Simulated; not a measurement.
All numbers below come from an electronic-structure code, DFT PBE, scalar-relativistic, plane waves, PAW. All cells share a 420 eV cutoff and Γ-centred k meshes spaced about 0.3 Å⁻¹ or finer (0.25 for metals, 2π included). No spin polarisation.

Temperature and zero-point effects are left out.

Two forms of Zn2Sb3O2 were relaxed alike.

A.

```yaml
crystal:
  lattice:
    - [3.34637, 0.00000, 0.00000]
    - [-1.67319, 2.89804, 0.00000]
    - [0.00000, 0.00000, 14.65755]
  atoms:
    - { symbol: Zn, position: [0.33333, 0.66667, 0.57991] }
    - { symbol: Zn, position: [0.66667, 0.33333, 0.42009] }
    - { symbol: Sb, position: [0.66667, 0.33333, 0.18644] }
    - { symbol: Sb, position: [0.33333, 0.66667, 0.81356] }
    - { symbol: Sb, position: [0.00000, 0.00000, 0.00000] }
    - { symbol: O, position: [0.66667, 0.33333, 0.58099] }
    - { symbol: O, position: [0.33333, 0.66667, 0.41901] }
```

B.

```yaml
crystal:
  lattice:
    - [-2.02501, 2.02501, 9.70285]
    - [2.02501, -2.02501, 9.70285]
    - [2.02501, 2.02501, -9.70285]
  atoms:
    - { symbol: Zn, position: [0.24119, 0.24119, 0.00000] }
    - { symbol: Zn, position: [0.75881, 0.75881, 0.00000] }
    - { symbol: Sb, position: [0.07304, 0.07304, 0.00000] }
    - { symbol: Sb, position: [0.92696, 0.92696, 0.00000] }
    - { symbol: Sb, position: [0.50000, 0.50000, 0.00000] }
    - { symbol: O, position: [0.75000, 0.25000, 0.50000] }
    - { symbol: O, position: [0.25000, 0.75000, 0.50000] }
```

**Question.** Which is lower in energy, and by how much?

**Answer.** A is lower, by 73 meV/atom. A has space group P-3m1 (No. 164), 20.3 Å³/atom and no gap on its mesh; B has space group I4/mmm (No. 139), 22.7 Å³/atom and no gap. Counting Sb or Zn atoms around O (for each partner element, those within 1.25 times its shortest distance or 1.15 times the sum of covalent radii, where it is the nearest in units of that sum or under 1.3; a plus sign parts groups by distance over the sum of covalent radii), A has O 3+1 and B has O 4. B holds Sb–Sb pairs (shortest 2.83 Å); in A the shortest Sb–Sb distance is 3.35 Å, near bonding range too. Both come from trial cells of a structure search, whose lowest cell (P3m1, 19.4 Å³/atom) lies 107 meV/atom below the lower of the two.

No dispersion correction is applied, so the spacing and binding between layers, chains or molecules are poorly described (P-3m1), and this can change margins and order among such cells. Spin–orbit coupling, which can matter for Sb, is left out. In P-3m1, I4/mmm an odd number of electrons in the primitive cell allows no gap without spin; a larger cell or a magnetic state could open one. With atoms moved at random, A (by 107 meV/atom) fell into a lower structure. B had no clear such test and can be a saddle point. Some types were kept out of the candidates beforehand, so the set may lack a known form.

Time and hardware: 3 of the runs behind this (PBE cell relaxation; inputs of 7 atoms) needed 4.1 to 12 min of wall time each, on one thread of Arm Neoverse V2. Launch command: `dft run input.yaml --threads 1 --pin off --max-ram 2560MiB --backend cpu --events-out ev --progress --plain --runs-dir out`. The hosts were shared with other jobs. The program was a development build.
